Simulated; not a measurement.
## Mg started on an Al site next to a N vacancy in wurtzite AlN, 95 atoms, charge −1

All numbers come from an electronic-structure code (PAW, plane waves, no spin–orbit coupling) at the single k point (¼, ¼, ¼) without its symmetry partners. The atoms were relaxed with PBEsol in a fixed cell; other functionals are single points on those atoms unless said otherwise. The valence top and gap of the host come from its small cell on a dense mesh, with the band extrema sought between the mesh points, lined up by the mean potential, PBEsol gap 4.09 eV, HSE06 gap 5.54 eV, r²SCAN gap 4.82 eV. The charge correction uses an assumed dielectric constant of 8.5.

Cell: a = 9.341 Å, b = 10.787 Å, c = 9.967 Å, α = 90.00°, β = 90.00°, γ = 90.00°.

Nearest atoms after relaxation, from the placed atom (for vacancies from the middle of the vacant sites): N at 2.03 Å, N at 2.03 Å, N at 2.07 Å, Al at 2.98 Å, Al at 3.00 Å, Al at 3.00 Å, Al at 3.06 Å, Al at 3.06 Å.

Chemical potentials μ are those of reference phases of the elements at zero temperature by the same functional (the usual solids, diamond for C, grey Sn, and the molecules H2, N2, O2, F2, Cl2, Br2 and S8).

```
functional  E(defect) − E(host) − Σ nμ + q·E_VBM (eV)  monopole (eV)  alignment (eV)  formation energy at E_F = VBM (eV)  moment (μB)              wall time, shared host
    PBEsol                                       8.84           0.24            0.05                                9.13          1.0  4.6 s on NVIDIA GB200 (relaxation)
```

Question: Estimate the formation energy and moment that HSE06 gives on these atoms.

Answer: 10.28 eV at E_F = VBM (9.99 eV before the monopole term 0.24 eV and the alignment 0.05 eV), moment 1.0 μB. r²SCAN gives 9.91 eV.

HSE06 one-electron levels near the gap (the ten most localised at most), from the host's valence top, not corrected for the charge's images:

| level (eV) | spin | filling | atoms sharing it | element of the atom with most weight |
| --- | --- | --- | --- | --- |
| -0.18 | up | 1.00 | 11.0 | N |
| -0.17 | down | 1.00 | 10.9 | N |
| -0.06 | up | 1.00 | 11.1 | N |
| -0.04 | down | 1.00 | 10.4 | N |
| 0.50 | up | 1.00 | 13.7 | Al |
| 0.88 | down | 1.00 | 10.9 | Al |
| 3.93 | up | 1.00 | 10.0 | Al |
| 5.42 | down | 0.00 | 12.9 | Al |
| 5.49 | up | 0.00 | 12.8 | Al |
| 5.66 | down | 0.00 | 12.3 | Al |

r²SCAN one-electron levels near the gap (the ten most localised at most), from the host's valence top, not corrected for the charge's images:

```csv
level (eV),spin,filling,atoms sharing it,element of the atom with most weight
-0.13,up,1.00,9.6,N
-0.13,down,1.00,9.6,N
-0.03,up,1.00,10.5,N
-0.01,down,1.00,9.8,N
0.42,up,1.00,14.5,Al
0.70,down,1.00,11.5,Al
3.55,up,1.00,10.1,Al
4.77,up,0.00,12.5,Al
4.79,down,0.00,13.6,Al
4.89,down,0.00,11.5,Al
```

All elements are taken at their own reference at once; growth conditions shift these energies, within the limits that competing phases set.

One k point and a cell of this size can leave errors of several tenths of an eV in such numbers.
